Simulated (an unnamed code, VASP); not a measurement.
## Cross-check of MoRu (random alloy of the hcp Ru-Mo line, x = 0.5) between VASP and the unnamed code

Wanted: the spread between two codes on one cell, functional and k mesh. The cell is taken from a series of runs on this material, whose earlier steps may have relaxed, scaled, displaced or heated it; both programs get it as it stands.

Method: plane waves, with VASP 6.6.1 beside it; PBE, in the unnamed code.

### Step 1. The starting structure

The cell holds 64 atoms: 32 Mo and 32 Ru. Its edges and angles: a = 11.010 Å, b = 11.010 Å, c = 8.880 Å, α = 90.0°, β = 90.0°, γ = 120.0°. It derives from Ru (hcp Ru-Mo), repeated 4×4×2. Hcp Ru-Mo: 64 atoms, 32 of 64 Ru sites given to Mo at random, cell and internal coordinates interpolated linearly between the end members (Vegard's rule); (so at first; earlier steps may have moved the atoms), displaced by a Gaussian of 0.02 A. Lattice constants are starting values near those of PBE.

### Step 2. VASP: single point, PBE

A single point takes one fixed geometry, so differences don't come from the geometry; what else differs is listed under the comparison.

Lines of VASP's logs that name or quote its potential files are left out.

Contents of INCAR:

```
SYSTEM = MoRu
PREC = Accurate
ENCUT = 400
EDIFF = 1E-06
NELM = 120
ISMEAR = -1
SIGMA = 0.1
LREAL = Auto
ALGO = Normal
GGA = PE
NBANDS = 520
LASPH = .TRUE.
LORBIT = 11
LWAVE = .FALSE.
LCHARG = .FALSE.
ISIF = 2
GGA_COMPAT = .FALSE.
KPAR = 8
```

Contents of POSCAR:

```
MoRu
1.0
   11.0100000000      0.0000000000      0.0000000000
   -5.5050000000      9.5349400000      0.0000000000
    0.0000000000      0.0000000000      8.8800000000
Mo Ru
32 32
Direct
    0.0023100000      0.9987200000      0.9988100000
    0.0822900000      0.1684800000      0.2448200000
    0.0844100000      0.1697300000      0.7453600000
    0.9990100000      0.2491900000      0.0025500000
    0.0006900000      0.2512200000      0.4975200000
    0.0863600000      0.4185600000      0.7511300000
    0.0810900000      0.6652600000      0.7499700000
    0.0844800000      0.9162600000      0.2480000000
    0.2502400000      0.0012300000      0.5018900000
    0.3353200000      0.1672700000      0.7519900000
    0.3333000000      0.4176900000      0.2498300000
    0.3292800000      0.4136400000      0.7488600000
    0.2512100000      0.5018400000      0.0007100000
    0.3331600000      0.6670600000      0.7509200000
    0.2504900000      0.7502500000      0.9984900000
    0.2523700000      0.7503900000      0.4991500000
    0.4995500000      0.2500700000      0.9969100000
    0.4991400000      0.4983700000      0.0028700000
    0.5033100000      0.5007100000      0.4973000000
    0.5847100000      0.6662900000      0.7486400000
    0.4983400000      0.7511500000      0.0017900000
    0.5840600000      0.9184900000      0.7516900000
    0.7511100000      0.0002900000      0.0001800000
    0.8347000000      0.1671500000      0.2515400000
    0.7468800000      0.9948900000      0.5023400000
    0.8377700000      0.1675900000      0.7497700000
    0.7496300000      0.2497500000      0.0000400000
    0.8307500000      0.4155800000      0.2477500000
    0.7501400000      0.2493800000      0.5011200000
    0.7498400000      0.4995300000      0.5030000000
    0.8335200000      0.6680900000      0.7492800000
    0.8344200000      0.9191000000      0.7508300000
    0.0023700000      0.9984000000      0.5007200000
    0.0811500000      0.4163000000      0.2480200000
    0.0009200000      0.4985700000      0.9997200000
    0.0813500000      0.6661000000      0.2511900000
    0.9983300000      0.4991700000      0.4984500000
    0.9982200000      0.7504900000      0.0037400000
    0.0004200000      0.7535500000      0.5001100000
    0.0823800000      0.9170700000      0.7547300000
    0.2508700000      0.0012900000      0.0006800000
    0.3315000000      0.1642700000      0.2492100000
    0.2499400000      0.2526300000      0.0011600000
    0.2536500000      0.2531900000      0.5049200000
    0.3293400000      0.6660200000      0.2518600000
    0.2512200000      0.5016000000      0.4995000000
    0.3341500000      0.9169200000      0.2525400000
    0.3326200000      0.9175500000      0.7501700000
    0.4994200000      0.0000900000      0.9986000000
    0.5841300000      0.1657300000      0.2527600000
    0.5013600000      0.0012500000      0.4975300000
    0.5844200000      0.1682200000      0.7478500000
    0.5847900000      0.4184400000      0.2480600000
    0.4992600000      0.2472500000      0.4999100000
    0.5815700000      0.4190200000      0.7509200000
    0.5849600000      0.6627700000      0.2527800000
    0.5827500000      0.9177600000      0.2474200000
    0.5015100000      0.7501000000      0.4995800000
    0.8340500000      0.4187400000      0.7504800000
    0.7519900000      0.4960200000      0.9985400000
    0.8376200000      0.6719700000      0.2494400000
    0.7480200000      0.7506600000      0.0011300000
    0.8355700000      0.9164300000      0.2486100000
    0.7512700000      0.7505000000      0.5006300000
```

Contents of KPOINTS:

```
Automatic mesh
0
Gamma
2 2 2
0 0 0
```

PAW data sets: Mo_sv and Ru_pv (PBE family, release 64).

Command:

```
> mpirun -np 8 vasp_std
```

Numbers of over 12 decimals in the logs are rounded to 6 here.

Log:

```text
[banner, memory and clock lines left out]
running    8 mpi-ranks, on    1 nodes
[...]
|                                                                             |
|           W    W    AA    RRRRR   N    N  II  N    N   GGGG   !!!           |
|           W    W   A  A   R    R  NN   N  II  NN   N  G    G  !!!           |
|           W    W  A    A  R    R  N N  N  II  N N  N  G       !!!           |
|           W WW W  AAAAAA  RRRRR   N  N N  II  N  N N  G  GGG   !            |
|           WW  WW  A    A  R   R   N   NN  II  N   NN  G    G                |
|           W    W  A    A  R    R  N    N  II  N    N   GGGG   !!!           |
|                                                                             |
|     For optimal performance we recommend to set                             |
|       NCORE = 2 up to number-of-cores-per-socket                            |
|     NCORE specifies how many cores store one orbital (NPAR=cpu/NCORE).      |
|     This setting can greatly improve the performance of VASP for DFT.       |
|     The default, NCORE=1 might be grossly inefficient on modern             |
|     multi-core architectures or massively parallel machines. Do your        |
|     Unfortunately you need to use the default for GW and RPA                |
|     calculations (for HF NCORE is supported but not extensively tested      |
|     yet).                                                                   |
|                                                                             |

 LDA part: xc-table for (Slater+PW92), standard interpolation
 POSCAR, INCAR and KPOINTS ok, starting setup
[...]
entering main loop
       N       E                     dE             d eps       ncg     rms          rms(c)
DAV:   1     0.109896554119E+05    0.10990E+05   -0.47236E+05  8560   0.155E+03
DAV:   2    -0.862757317543E+02   -0.11076E+05   -0.10795E+05  8576   0.551E+02
DAV:   3    -0.650907360697E+03   -0.56463E+03   -0.53214E+03 11224   0.116E+02
DAV:   4    -0.678870375529E+03   -0.27963E+02   -0.26851E+02 10000   0.183E+01
[...]
DAV:  22    -0.638583012030E+03    0.23878E-05   -0.41832E-05 10584   0.181E-02    0.194E-02
DAV:  23    -0.638583008716E+03    0.33132E-05   -0.19569E-05  9736   0.136E-02    0.782E-03
DAV:  24    -0.638583008651E+03    0.65309E-07   -0.57130E-06  8176   0.693E-03
   1 F= -.63858301E+03 E0= -.63747495E+03  d E =-.221612E+01
```

Hardware: 8 MPI ranks of AMD EPYC 9R14 (Zen 4), shared host.

Parts of OUTCAR (step 2):

```text
  Total       28.3437771     26.2838764     19.4571705     -2.5368079     -0.2859530     -0.2816839
  in kB       48.7135810     45.1732928     33.4404427     -4.3599340     -0.4914587     -0.4841215
  external PRESSURE =      42.4424389 kB  Pullay stress =       0.0000000 kB

 POSITION                                       TOTAL-FORCE (eV/Angst)
 -----------------------------------------------------------------------------------
     -5.47252      9.52274      8.86943         0.367027     -0.566375      0.038344
     -0.02147      1.60645      2.17400         0.489332     -0.663885      0.984459
     -0.00501      1.61837      6.61880         0.398935     -0.908699     -0.307734
      9.62731      2.37601      0.02264         0.116469      0.521395      0.475337
     -1.37537      2.39537      4.41798         0.696541      0.698524     -0.703721
     -1.35335      3.99094      6.67003        -1.253465      0.546040     -0.677530
     -2.76946      6.34321      6.65973        -0.425478      0.037451     -0.293749
     -4.11389      8.73648      2.20224         0.450479     -0.459272     -0.026835
      2.74837      0.01173      4.45678        -0.330949      0.112901      0.024129
      2.77105      1.59491      6.67767         0.522532     -0.347913     -0.204708
      1.37025      3.98265      2.21849         0.007432      0.313087      0.416073
      1.34828      3.94403      6.64988         0.785801      0.100387     -0.593401
      0.00319      4.78501      0.00630        -0.214707     -0.437647      1.084129
     -0.00407      6.36038      6.66817        -0.001277      0.319446     -1.152582
[...]
-----------------------------------------------------------------------------------
    total drift:                               -0.000648     -0.002582      0.013780

  FREE ENERGIE OF THE ION-ELECTRON SYSTEM (eV)
  ---------------------------------------------------
  free  energy   TOTEN  =      -638.5830086511 eV

  energy  without entropy=     -636.3668905967  energy(sigma->0) =     -637.47494962

[... 1 further part left out ...]
```

The k-mesh is coarse for a metal.

The run ends at a pressure of 4.24 GPa, with forces up to 1.8 eV/Å.

(Part 1 of 2 ends here.)

[Lines on the potential files, build, host, timing and source positions are cut from VASP's logs without a mark.]

[Logs are printed without paths, hosts, clocks, repeated set-up lines and the standing remarks that a program may print on its own settings, such as how far it seeks lower states.]

[Hosts, paths, dates, database ids (printed as entryN), source tags and the programs' standing remarks are cut or masked in the printed files.]

[VASP runs that did not converge can be left out without a line of their own.]
